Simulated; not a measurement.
MgTe in the rocksalt structure, relaxed with r2SCAN, was run under altered settings. All numbers are computed, without spin polarisation but where a row says otherwise.

```xyz
2
Lattice="0.0000 2.9754 2.9754 2.9754 0.0000 2.9754 2.9754 2.9754 0.0000" Properties=species:S:1:pos:R:3 pbc="T T T"
Mg    0.0000    0.0000    0.0000
Te    2.9754    2.9754    2.9754
```

The base run's other keys:
```yaml
kpoints:
  mp_grid: { grid: [4, 4, 4] }
hamiltonian:
  xc: hse06
scf:
  occupations: { method: fixed }
  n_extra_bands: 4
```

It takes 11 iterations with 965 plane waves at 420 eV and 8 k points, and leaves a mean stress of -0.10 GPa. The gap over this mesh is 1.072 eV. It ran on 4 threads of Arm Neoverse N1, on a shared host.

Outcomes, with energy and stress as changes against the base:

| setting | outcome | ΔF (meV/atom) | Δ mean stress (GPa) | gap on the mesh (eV) | iterations | wall time |
| --- | --- | --- | --- | --- | --- | --- |
| PBE hybrid, exx coeff 0.3, omega 0.1 1/Å | converged | – | -0.4 | 1.566 | 12 | 8.4 s |
| scf.exx.singularity: regularized | converged | +0.1 | 0.0 | 1.073 | 11 | 8.1 s |
| PBE hybrid, exx coeff 0.05, omega 0.1 1/Å | converged | – | +0.9 | 0.601 | 10 | 7.7 s |
| PBE hybrid, exx coeff 0.5, omega 0.1 1/Å | converged | – | -1.2 | 2.393 | 17 | 9.6 s |
| PBE hybrid, exx coeff 1.5, omega 0.2078 1/Å | refused | – | – | – | – | 0.02 s |
| scf.mixing.preconditioner: none | converged | 0.0 | 0.0 | 1.072 | 11 | 8.1 s |

A dash marks a value that wasn't obtained or can't be compared. Stress is positive in compression. The base took 8.1 s.

- PBE hybrid, exx coeff 0.3, omega 0.1 1/Å. That is 30 % exact exchange, screened with ω = 0.1 1/Å, against HSE06's 25 % screened at 0.208 1/Å. The mean stress moves by -0.4 GPa and the gap on the mesh by +0.494 eV (to 1.566). Totals of different functionals aren't comparable. The program warns that on this mesh the truncation of the exchange isn't bounded, so part of the change can be an error of the mesh.
- PBE hybrid, exx coeff 0.05, omega 0.1 1/Å. That is 5 % exact exchange, screened with ω = 0.1 1/Å, against HSE06's 25 % screened at 0.208 1/Å. The mean stress moves by +0.9 GPa and the gap on the mesh by -0.472 eV (to 0.601). Totals of different functionals aren't comparable. The program warns that on this mesh the truncation of the exchange isn't bounded, so part of the change can be an error of the mesh.
- PBE hybrid, exx coeff 0.5, omega 0.1 1/Å. That is 50 % exact exchange, screened with ω = 0.1 1/Å, against HSE06's 25 % screened at 0.208 1/Å. The mean stress moves by -1.2 GPa and the gap on the mesh by +1.320 eV (to 2.393). Totals of different functionals aren't comparable. The program warns that on this mesh the truncation of the exchange isn't bounded, so part of the change can be an error of the mesh.
- PBE hybrid, exx coeff 1.5, omega 0.2078 1/Å. It is rejected at once. Error: invalid value for `hamiltonian.xc.exx.coeff`: must be finite and in (0, 1]; got 1.5

Within 1 meV an atom, 0.1 GPa and 0.005 eV of the base stay: scf.exx.singularity: regularized; scf.mixing.preconditioner: none.

Spin-orbit coupling is left out, which matters wherever the heavy atoms make up the band edges.

The stress of a hybrid is loosely converged in these runs.

The meshes of the hybrids are coarse, so their gaps aren't converged to the digits shown.
